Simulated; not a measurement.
The cell is built from the rocksalt type as a first guess.

MoC: DFT, PBE, PAW with the program's default frozen-core files, scalar-relativistic.

The relaxation starts from this cell:

```xyz
2
Lattice="0.0000 2.2323 2.2323 2.2323 0.0000 2.2323 2.2323 2.2323 0.0000" Properties=species:S:1:pos:R:3 pbc="T T T"
Mo    0.0000    0.0000    0.0000
C     2.2323    2.2323    2.2323
```

Output:

```
Engine: dft
Pseudopotentials: kind: paw
Pseudopotential: Mo, paw, valence charge 14, recommended cutoff 420 eV (normal)
Pseudopotential: C, paw, valence charge 4, recommended cutoff 420 eV (normal)
Functional definition: PBE
  parameter kappa = 0.804
  parameter beta = 0.06672455060314922
  exchange = pbe_x(kappa = kappa, mu = beta*pi^2/3)
  correlation = pbe_c(beta = beta)
Crystal: 2 atoms, lattice volume = 22.247 Å³
Basis set: ecut = 420 eV, 411 PW (Γ), exchange–correlation on 48×48×48 points (8 copies of the dense FFT grid, shifted against one another)
Bands: 13, of which v1, the nominal top of the filled ones, is band 9 counted from 1 (8 counted from 0)
Symmetry: 48 space group operations
Space group: Fm-3m (ITA 225), of the structure as read, at distance tolerance 2.8e-5 Å
k-points: 145 of 4096
Non-local potential: Mo, projectors of the file, l = 0: 3, l = 1: 2, l = 2: 2, l = 3: 1
Non-local potential: C, projectors of the file, l = 0: 2, l = 1: 2, l = 2: 1
PAW form: soft (Blöchl's): semilocal exchange-correlation on the pseudo side does not see the compensation charge
PAW one-centre angular grid: Mo, 590 points (default); XC on 64 Gauss nodes
PAW one-centre angular grid: C, 110 points (default); XC on 64 Gauss nodes
Initial density: superposition of atomic densities (neutral atoms: chi_scale 0, normalization atom), corrected by the library's trained network
Initial wavefunctions: pseudopotential atomic-orbital guess
Functional: x = pbe(κ = 0.804, μ = 0.2195149727645171), c = pbe(β = 0.06672455060314922)
SCF iter   1: F=—  HF=-5206.550625 eV  |F-HF|=—  |Δ(HF+E_count)|=         —  Δρ=3.37e-3  dr2=1.80e-3  ethr=1.77e-3  ⟨swp⟩=5.1  Hψ=22297  notcnv=0  defer=42
automatic band count: the SCF goes on with 17 bands, as 13 were too few: the levels above may hold too much charge
preconditioner: auto → none  [metal: Δε(μ)=0.016 eV  Ē_g=13.400 eV  σ=0.080 eV  W_gap=0.05  n_scr=8 (ndim 8)  ℏωp=24.9 eV  f_vac=0.000  D(μ)=1.38/eV (n_scr^D=14)  sad-step TF]
SCF iter   2: F=—  HF=-5206.550487 eV  |F-HF|=—  |Δ(HF+E_count)|=   1.38e-4  Δρ=2.08e-3  dr2=8.08e-4  ethr=9.98e-6  ⟨swp⟩=1.6  Hψ=3946  notcnv=0  defer=50
SCF iter   3: F=—  HF=-5206.550520 eV  |F-HF|=—  |Δ(HF+E_count)|=   3.24e-5  Δρ=2.60e-4  dr2=1.48e-5  ethr=4.49e-6  ⟨swp⟩=2.0  Hψ=2724  notcnv=0  defer=52
SCF iter   4: F=—  HF=-5206.550516 eV  |F-HF|=—  |Δ(HF+E_count)|=   3.92e-6  Δρ=6.65e-5  dr2=2.10e-7  ethr=8.23e-8  ⟨swp⟩=2.5  Hψ=3505  notcnv=0  defer=52
iter 5 did not close the SCF: its close was put off for the readings that it lacked (scf_convergence_deferred on its scf_iter line)
SCF iter   5: F=-5206.550516 eV  HF=-5206.550516 eV  |F-HF|=2.52e-9  |Δ(HF+E_count)|=   5.61e-7  Δρ=8.23e-6  dr2=5.39e-9  ethr=1.17e-9  ⟨swp⟩=2.3  Hψ=3426  notcnv=0  defer=52
SCF iter   6: F=-5206.550516 eV  HF=-5206.550516 eV  |F-HF|=1.53e-10  |Δ(HF+E_count)|=   3.85e-9  Δρ=1.10e-6  dr2=2.21e-10  ethr=2.99e-11  ⟨swp⟩=1.8  Hψ=6891  notcnv=0
SCF 1 converged in 6 iterations: F = -5206.550516 eV  dr2 = 2.21e-10
  greatest PAW one-centre occupation: 0.998 electrons in one spin orbital (limit 2), on the Mo atom at site 0 (counted from 0), in its partial waves of l = 0
relax step   1: F+E_penalty+E_count = -5206.55051634 eV  Δ(F+E_penalty+E_count) = +0.000e0 eV  max|allowed force component| = 3.221e-30 eV/Å  Δτ_max = 0.0000 Å  P = -18.947 GPa  Ω = 22.247 Å³  (6 SCF iters, dr2 threshold 1.00e-7 eV, accepted)
Crystal: 2 atoms, lattice volume = 20.283 Å³
Bands: 17, of which v1, the nominal top of the filled ones, is band 9 counted from 1 (8 counted from 0)
Initial density: handed on by an earlier stage of this run
Initial wavefunctions: those handed on with the density
iter 1 solved again at ethr=1.12e-3 eV; its pass at ethr=3.10e-3 eV (dr2=2.02e-1 eV) is discarded
SCF iter   1: F=—  HF=-5206.667662 eV  |F-HF|=—  |Δ(HF+E_count)|=         —  Δρ=2.78e-2  dr2=2.02e-1  ethr=1.12e-3  ⟨swp⟩=1.3  Hψ=15953  notcnv=0
preconditioner: auto → none  [metal: Δε(μ)=0.013 eV  Ē_g=14.488 eV  σ=0.080 eV  W_gap=0.04  n_scr=8 (ndim 8)  ℏωp=26.1 eV  f_vac=0.000  D(μ)=1.18/eV (n_scr^D=14)]
SCF iter   2: F=—  HF=-5206.635851 eV  |F-HF|=—  |Δ(HF+E_count)|=   3.18e-2  Δρ=1.35e-2  dr2=4.88e-2  ethr=1.12e-3  ⟨swp⟩=2.0  Hψ=2932  notcnv=0
SCF iter   3: F=—  HF=-5206.625887 eV  |F-HF|=—  |Δ(HF+E_count)|=   9.96e-3  Δρ=7.54e-4  dr2=5.63e-5  ethr=2.71e-4  ⟨swp⟩=2.0  Hψ=3131  notcnv=0
SCF iter   4: F=—  HF=-5206.625880 eV  |F-HF|=—  |Δ(HF+E_count)|=   6.63e-6  Δρ=2.05e-4  dr2=8.24e-6  ethr=3.13e-7  ⟨swp⟩=2.6  Hψ=3985  notcnv=0
iter 5 did not close the SCF: its close was put off for the readings that it lacked (scf_convergence_deferred on its scf_iter line)
SCF iter   5: F=-5206.625879 eV  HF=-5206.625879 eV  |F-HF|=1.47e-7  |Δ(HF+E_count)|=   8.51e-7  Δρ=4.09e-5  dr2=7.94e-8  ethr=4.58e-8  ⟨swp⟩=2.4  Hψ=3583  notcnv=0
SCF iter   6: F=-5206.625879 eV  HF=-5206.625879 eV  |F-HF|=1.71e-9  |Δ(HF+E_count)|=   1.60e-7  Δρ=3.31e-6  dr2=2.17e-9  ethr=4.41e-10  ⟨swp⟩=2.0  Hψ=7576  notcnv=0
SCF 2 converged in 6 iterations: F = -5206.625879 eV  dr2 = 2.17e-9
relax step   2: F+E_penalty+E_count = -5206.62587936 eV  Δ(F+E_penalty+E_count) = -7.536e-2 eV  max|allowed force component| = 5.407e-30 eV/Å  Δτ_max = 0.0000 Å  P = +9.560 GPa  Ω = 20.283 Å³  energy of the carried Pulay correction = +3.241e-3 eV  (6 SCF iters, dr2 threshold 2.00e-7 eV, accepted)
Crystal: 2 atoms, lattice volume = 20.902 Å³
iter 1 solved again at ethr=1.39e-4 eV; its pass at ethr=3.10e-3 eV (dr2=2.50e-2 eV) is discarded
SCF iter   1: F=—  HF=-5206.645918 eV  |F-HF|=—  |Δ(HF+E_count)|=         —  Δρ=9.60e-3  dr2=2.54e-2  ethr=1.39e-4  ⟨swp⟩=1.9  Hψ=13911  notcnv=0
preconditioner: auto → none  [metal: Δε(μ)=0.013 eV  Ē_g=14.073 eV  σ=0.080 eV  W_gap=0.04  n_scr=8 (ndim 8)  ℏωp=25.7 eV  f_vac=0.000  D(μ)=1.27/eV (n_scr^D=14)]
SCF iter   2: F=—  HF=-5206.642055 eV  |F-HF|=—  |Δ(HF+E_count)|=   3.86e-3  Δρ=4.76e-3  dr2=6.38e-3  ethr=1.39e-4  ⟨swp⟩=1.0  Hψ=2465  notcnv=0
SCF iter   3: F=—  HF=-5206.640802 eV  |F-HF|=—  |Δ(HF+E_count)|=   1.25e-3  Δρ=2.56e-4  dr2=5.50e-6  ethr=3.54e-5  ⟨swp⟩=1.0  Hψ=2467  notcnv=0
SCF iter   4: F=—  HF=-5206.640806 eV  |F-HF|=—  |Δ(HF+E_count)|=   3.39e-6  Δρ=6.89e-5  dr2=9.63e-7  ethr=3.06e-8  ⟨swp⟩=2.0  Hψ=3675  notcnv=0
iter 5 did not close the SCF: its close was put off for the readings that it lacked (scf_convergence_deferred on its scf_iter line)
SCF iter   5: F=-5206.640805 eV  HF=-5206.640805 eV  |F-HF|=8.69e-9  |Δ(HF+E_count)|=   1.25e-7  Δρ=1.07e-5  dr2=5.70e-9  ethr=5.35e-9  ⟨swp⟩=2.6  Hψ=3749  notcnv=0
SCF iter   6: F=-5206.640805 eV  HF=-5206.640805 eV  |F-HF|=1.17e-10  |Δ(HF+E_count)|=   9.21e-9  Δρ=1.03e-6  dr2=6.84e-11  ethr=3.16e-11  ⟨swp⟩=1.8  Hψ=7008  notcnv=0
SCF 3 converged in 6 iterations: F = -5206.640805 eV  dr2 = 6.84e-11
relax step   3: F+E_penalty+E_count = -5206.64080541 eV  Δ(F+E_penalty+E_count) = -1.493e-2 eV  max|allowed force component| = 1.315e-30 eV/Å  Δτ_max = 0.0000 Å  P = -1.007 GPa  Ω = 20.902 Å³  energy of the carried Pulay correction = +2.188e-3 eV  (6 SCF iters, dr2 threshold 2.00e-7 eV, accepted)
Crystal: 2 atoms, lattice volume = 20.839 Å³
iter 1 solved again at ethr=1.38e-6 eV; its pass at ethr=3.10e-3 eV (dr2=2.48e-4 eV) is discarded
SCF iter   1: F=—  HF=-5206.641162 eV  |F-HF|=—  |Δ(HF+E_count)|=         —  Δρ=9.48e-4  dr2=2.46e-4  ethr=1.38e-6  ⟨swp⟩=1.0  Hψ=11761  notcnv=0
preconditioner: auto → none  [metal: Δε(μ)=0.021 eV  Ē_g=14.126 eV  σ=0.080 eV  W_gap=0.07  n_scr=8 (ndim 8)  ℏωp=25.7 eV  f_vac=0.000  D(μ)=1.26/eV (n_scr^D=14)]
SCF iter   2: F=—  HF=-5206.641126 eV  |F-HF|=—  |Δ(HF+E_count)|=   3.63e-5  Δρ=4.71e-4  dr2=6.22e-5  ethr=1.37e-6  ⟨swp⟩=1.0  Hψ=2465  notcnv=0
SCF iter   3: F=—  HF=-5206.641111 eV  |F-HF|=—  |Δ(HF+E_count)|=   1.48e-5  Δρ=3.01e-5  dr2=7.38e-8  ethr=3.46e-7  ⟨swp⟩=1.0  Hψ=2470  notcnv=0
iter 4 did not close the SCF: its close was put off for the readings that it lacked (scf_convergence_deferred on its scf_iter line)
SCF iter   4: F=-5206.641111 eV  HF=-5206.641111 eV  |F-HF|=7.99e-9  |Δ(HF+E_count)|=   1.01e-8  Δρ=8.61e-6  dr2=1.48e-8  ethr=4.10e-10  ⟨swp⟩=2.0  Hψ=3812  notcnv=0
iter 5 did not close the SCF: its close was put off for the readings that it lacked (scf_convergence_deferred on its scf_iter line)
SCF iter   5: F=-5206.641111 eV  HF=-5206.641111 eV  |F-HF|=2.91e-11  |Δ(HF+E_count)|=  2.46e-10  Δρ=1.07e-6  dr2=7.12e-11  ethr=8.22e-11  ⟨swp⟩=2.2  Hψ=3070  notcnv=0
SCF iter   6: F=-5206.641111 eV  HF=-5206.641111 eV  |F-HF|=0.00e0  |Δ(HF+E_count)|=  3.09e-11  Δρ=1.45e-7  dr2=1.79e-12  ethr=1.00e-12  ⟨swp⟩=1.0  Hψ=6089  notcnv=0
SCF 4 converged in 6 iterations: F = -5206.641111 eV  dr2 = 1.79e-12
relax step   4: F+E_penalty+E_count = -5206.64111115 eV  Δ(F+E_penalty+E_count) = -3.057e-4 eV  max|allowed force component| = 1.479e-30 eV/Å  Δτ_max = 0.0000 Å  P = -0.006 GPa  Ω = 20.839 Å³  energy of the carried Pulay correction = +2.294e-3 eV  (6 SCF iters, dr2 threshold 2.00e-7 eV, accepted)
Initial wavefunctions: pseudopotential atomic-orbital guess (no wavefunctions were taken with the density)
iter 1 solved again at ethr=1.83e-8 eV; its pass at ethr=3.10e-3 eV (dr2=3.29e-6 eV) is discarded
SCF iter   1: F=—  HF=-5206.639238 eV  |F-HF|=—  |Δ(HF+E_count)|=         —  Δρ=2.58e-4  dr2=2.58e-6  ethr=1.83e-8  ⟨swp⟩=3.1  Hψ=18428  notcnv=0
preconditioner: auto → none  [metal: Δε(μ)=0.020 eV  Ē_g=14.124 eV  σ=0.080 eV  W_gap=0.06  n_scr=8 (ndim 8)  ℏωp=25.7 eV  f_vac=0.000  D(μ)=1.26/eV (n_scr^D=14)]
SCF iter   2: F=—  HF=-5206.639239 eV  |F-HF|=—  |Δ(HF+E_count)|=   1.35e-6  Δρ=1.26e-4  dr2=4.80e-7  ethr=1.43e-8  ⟨swp⟩=1.0  Hψ=2469  notcnv=0
SCF iter   3: F=—  HF=-5206.639239 eV  |F-HF|=—  |Δ(HF+E_count)|=   2.74e-7  Δρ=1.05e-5  dr2=3.49e-9  ethr=2.66e-9  ⟨swp⟩=2.1  Hψ=3191  notcnv=0
SCF iter   4: F=—  HF=-5206.639239 eV  |F-HF|=—  |Δ(HF+E_count)|=   7.99e-9  Δρ=8.18e-7  dr2=6.54e-11  ethr=1.94e-11  ⟨swp⟩=2.0  Hψ=3239  notcnv=0
iter 5 did not close the SCF: its close was put off for the readings that it lacked (scf_convergence_deferred on its scf_iter line)
SCF iter   5: F=-5206.639239 eV  HF=-5206.639239 eV  |F-HF|=0.00e0  |Δ(HF+E_count)|=  5.46e-12  Δρ=1.27e-7  dr2=1.96e-12  ethr=1.00e-12  ⟨swp⟩=1.9  Hψ=3230  notcnv=0
SCF iter   6: F=-5206.639239 eV  HF=-5206.639239 eV  |F-HF|=9.09e-13  |Δ(HF+E_count)|=  9.09e-13  Δρ=1.52e-8  dr2=5.09e-14  ethr=1.00e-12  ⟨swp⟩=3.0  Hψ=8037  notcnv=0
SCF 5 converged in 6 iterations: F = -5206.639239 eV  dr2 = 5.09e-14
relax step   5: F+E_penalty+E_count = -5206.63923919 eV  Δ(F+E_penalty+E_count) = +1.872e-3 eV  max|allowed force component| = 1.249e-30 eV/Å  Δτ_max = 0.0000 Å  P = -0.097 GPa  Ω = 20.839 Å³  stress off target by 9.66e-2 GPa  SCF on the basis re-selected at this cell (its energy is not comparable with the rows above)  (6 SCF iters)
basis re-selected at this cell: Δ(F+E_penalty+E_count) = +1.872e-3 eV, ΔP = -0.091 GPa vs the last step (what re-selecting the basis moved, of the pressure what is left beyond the Pulay correction that the steps carried, after the strain that the cell walked since its last selection, with what the two solves' SCF thresholds leave and, on support functions, any second-order correction that the steps lacked; it is no measure of the basis error at this ecutwfc). This SCF's stress stands 9.66e-2 GPa from its target on what of the cell is left free (relax.cell.stress_tol is 5.00e-2 GPa) and its largest allowed force component is 1.25e-30 eV/Å (relax.f_tol is 5.00e-3 eV/Å): not within both, so this SCF does not close the relaxation
Crystal: 2 atoms, lattice volume = 20.833 Å³
iter 1 solved again at ethr=1.28e-8 eV; its pass at ethr=3.10e-3 eV (dr2=2.30e-6 eV) is discarded
SCF iter   1: F=—  HF=-5206.639253 eV  |F-HF|=—  |Δ(HF+E_count)|=         —  Δρ=9.16e-5  dr2=2.29e-6  ethr=1.28e-8  ⟨swp⟩=1.0  Hψ=11774  notcnv=0
preconditioner: auto → none  [metal: Δε(μ)=0.021 eV  Ē_g=14.128 eV  σ=0.080 eV  W_gap=0.06  n_scr=8 (ndim 8)  ℏωp=25.7 eV  f_vac=0.000  D(μ)=1.26/eV (n_scr^D=14)]
SCF iter   2: F=—  HF=-5206.639252 eV  |F-HF|=—  |Δ(HF+E_count)|=   1.15e-6  Δρ=4.56e-5  dr2=5.83e-7  ethr=1.27e-8  ⟨swp⟩=1.0  Hψ=2465  notcnv=0
iter 3 did not close the SCF: its close was put off for the readings that it lacked (scf_convergence_deferred on its scf_iter line)
SCF iter   3: F=-5206.639252 eV  HF=-5206.639252 eV  |F-HF|=2.00e-11  |Δ(HF+E_count)|=   1.14e-7  Δρ=2.90e-6  dr2=6.82e-10  ethr=3.24e-9  ⟨swp⟩=1.0  Hψ=2471  notcnv=0
iter 4 did not close the SCF: its close was put off for the readings that it lacked (scf_convergence_deferred on its scf_iter line)
SCF iter   4: F=-5206.639252 eV  HF=-5206.639252 eV  |F-HF|=7.46e-11  |Δ(HF+E_count)|=  7.82e-11  Δρ=8.28e-7  dr2=1.37e-10  ethr=3.79e-12  ⟨swp⟩=2.0  Hψ=3812  notcnv=0
iter 5 did not close the SCF: its close was put off for the readings that it lacked (scf_convergence_deferred on its scf_iter line)
SCF iter   5: F=-5206.639252 eV  HF=-5206.639252 eV  |F-HF|=0.00e0  |Δ(HF+E_count)|=  9.09e-13  Δρ=1.01e-7  dr2=6.34e-13  ethr=1.00e-12  ⟨swp⟩=1.7  Hψ=2783  notcnv=0
SCF iter   6: F=-5206.639252 eV  HF=-5206.639252 eV  |F-HF|=9.09e-13  |Δ(HF+E_count)|=  9.09e-13  Δρ=1.54e-8  dr2=2.62e-14  ethr=1.00e-12  ⟨swp⟩=1.0  Hψ=5510  notcnv=0
SCF 6 converged in 6 iterations: F = -5206.639252 eV  dr2 = 2.62e-14
relax step   6: F+E_penalty+E_count = -5206.63925175 eV  Δ(F+E_penalty+E_count) = -1.256e-5 eV  max|allowed force component| = 4.207e-30 eV/Å  Δτ_max = 0.0000 Å  P = +0.000 GPa  Ω = 20.833 Å³  energy of the carried Pulay correction = +1.074e-5 eV  (6 SCF iters, dr2 threshold 2.33e-8 eV, accepted)
iter 1 solved again at ethr=1.58e-8 eV; its pass at ethr=3.10e-3 eV (dr2=2.85e-6 eV) is discarded
SCF iter   1: F=—  HF=-5206.639242 eV  |F-HF|=—  |Δ(HF+E_count)|=         —  Δρ=1.49e-6  dr2=1.59e-10  ethr=1.58e-8  ⟨swp⟩=3.1  Hψ=18499  notcnv=0
eigensolver tolerance schedule: the retry pair's looser diagonalisation over-reported the residual by 17904.39 of it (diagonalisation noise at 0.10 of the residual, at the tolerance the schedule requests for it); recorded, not acted on — ethr = c·dr2/N_el stays at c = 1.0e-1
preconditioner: auto → none  [metal: Δε(μ)=0.021 eV  Ē_g=14.127 eV  σ=0.080 eV  W_gap=0.06  n_scr=8 (ndim 8)  ℏωp=25.7 eV  f_vac=0.000  D(μ)=1.26/eV (n_scr^D=14)]
SCF iter   2: F=—  HF=-5206.639240 eV  |F-HF|=—  |Δ(HF+E_count)|=   2.12e-6  Δρ=7.71e-7  dr2=1.96e-11  ethr=1.00e-12  ⟨swp⟩=2.9  Hψ=4336  notcnv=0
iter 3 did not close the SCF: its close was put off for the readings that it lacked (scf_convergence_deferred on its scf_iter line)
SCF iter   3: F=-5206.639240 eV  HF=-5206.639240 eV  |F-HF|=3.64e-12  |Δ(HF+E_count)|=  2.18e-11  Δρ=3.09e-7  dr2=3.83e-12  ethr=1.00e-12  ⟨swp⟩=1.0  Hψ=2465  notcnv=0
iter 4 did not close the SCF: its close was put off for the readings that it lacked (scf_convergence_deferred on its scf_iter line)
SCF iter   4: F=-5206.639240 eV  HF=-5206.639240 eV  |F-HF|=9.09e-13  |Δ(HF+E_count)|=  5.46e-12  Δρ=2.79e-8  dr2=1.03e-13  ethr=1.00e-12  ⟨swp⟩=1.0  Hψ=2465  notcnv=0
iter 5 did not close the SCF: its close was put off for the readings that it lacked (scf_convergence_deferred on its scf_iter line)
SCF iter   5: F=-5206.639240 eV  HF=-5206.639240 eV  |F-HF|=1.82e-12  |Δ(HF+E_count)|=    0.00e0  Δρ=1.00e-8  dr2=2.42e-14  ethr=1.00e-12  ⟨swp⟩=1.0  Hψ=2465  notcnv=0
iter 6 did not close the SCF: its close was put off for the readings that it lacked (scf_convergence_deferred on its scf_iter line)
SCF iter   6: F=-5206.639240 eV  HF=-5206.639240 eV  |F-HF|=0.00e0  |Δ(HF+E_count)|=  1.82e-12  Δρ=5.07e-9  dr2=5.46e-15  ethr=1.00e-12  ⟨swp⟩=1.0  Hψ=2465  notcnv=0
SCF iter   7: F=-5206.639240 eV  HF=-5206.639240 eV  |F-HF|=9.09e-13  |Δ(HF+E_count)|=    0.00e0  Δρ=1.07e-9  dr2=2.54e-16  ethr=1.00e-12  ⟨swp⟩=1.9  Hψ=6073  notcnv=0
SCF 7 converged in 7 iterations: F = -5206.639240 eV  dr2 = 2.54e-16
relax step   7: F+E_penalty+E_count = -5206.63924030 eV  Δ(F+E_penalty+E_count) = +1.145e-5 eV  max|allowed force component| = 6.311e-30 eV/Å  Δτ_max = 0.0000 Å  P = +0.000 GPa  Ω = 20.833 Å³  stress off target by 1.21e-4 GPa  SCF on the basis re-selected at this cell (its energy is not comparable with the rows above)  (7 SCF iters)
basis re-selected at this cell: Δ(F+E_penalty+E_count) = +1.145e-5 eV, ΔP = -0.000 GPa vs the last step (what re-selecting the basis moved, of the pressure what is left beyond the Pulay correction that the steps carried, after the strain that the cell walked since its last selection, with what the two solves' SCF thresholds leave and, on support functions, any second-order correction that the steps lacked; it is no measure of the basis error at this ecutwfc). This SCF's stress stands 1.21e-4 GPa from its target on what of the cell is left free (relax.cell.stress_tol is 5.00e-2 GPa) and its largest allowed force component is 6.31e-30 eV/Å (relax.f_tol is 5.00e-3 eV/Å): within both
SCF converged after 7 iterations
Free energy (F): -5206.639240 eV
Harris-Foulkes:  -5206.639240 eV  (|F-HF|=9.09e-13)
Internal energy: -5206.612970 eV  (E = F + TS)
E sigma→0 (E₀):  -5206.626105 eV
Entropy (-TS):   -0.026270 eV (-13.135 meV/atom)
Fermi energy:    20.308652 eV
--- Per-component energies (eV) ---
  E_band       = -34.629524
  E_kinetic    = 530.509678
  E_local      = -845.975235  (includes V_loc(G=0)·N_el)
  E_nonlocal   = 168.445773
  E_hartree    = 275.721738
  E_xc         = -232.317933
  E_vxc        = -289.687857  (∫ρ·V_xc dr)
  E_paw        = -3299.621853  (= ΣΔE_a)
  E_vpaw       = -149.365409  (= ΣTr[D̂ρ^β])
  E_aug_tail   = 0.000052  (compensation charges beyond the density's cutoff)
  E_ewald      = -1803.375190
  E_smearing   = -0.026270  (= −TS)
  E_closure    = 0.000000  (closes the sum)
  Σ components = -5206.639240   (vs F -5206.639240, Δ=0.00e0)
--- Forces (eV/Å), atoms counted from 1 ---
  atom   1  Mo    -0.00000000     0.00000000     0.00000000
  atom   2  C      0.00000000    -0.00000000     0.00000000
  max |Σ_I F_I| component: 1.05e-29 eV/Å
--- Stress (GPa, compression-positive) ---
        0.000121      -0.000000      -0.000000
       -0.000000       0.000121      -0.000000
       -0.000000      -0.000000       0.000121
  P = ⅓ Tr σ = 0.0001 GPa (0.001 kbar)
--- Relaxed structure (5 steps of the walk, 5 accepted, 2 SCFs on fresh bases) ---
  F+E_penalty+E_count = -5206.63924030 eV   max|allowed force component| = 6.311e-30 eV/Å   (the final SCF, on the basis selected at the relaxed cell)
  cell:  # Å, volume = 20.8328 Å³
    - [-4.390778762359497e-34, 2.1839327113320826, 2.1839327113320826]
    - [2.1839327113320826, -2.4039804877437615e-33, 2.1839327113320826]
    - [2.1839327113320826, 2.1839327113320826, 6.68767579317544e-35]
  atoms:
    - { symbol: Mo, position: [-1.213259838794434e-35, 1.3930020371343365e-35, 1.932228632154184e-35] }
    - { symbol: C, position: [0.49999999999999994, 0.49999999999999994, 0.49999999999999994] }
```

Timing: the run behind this (2 atoms in its input) took 9.3 s on one thread (processor not recorded). The program was a development build.
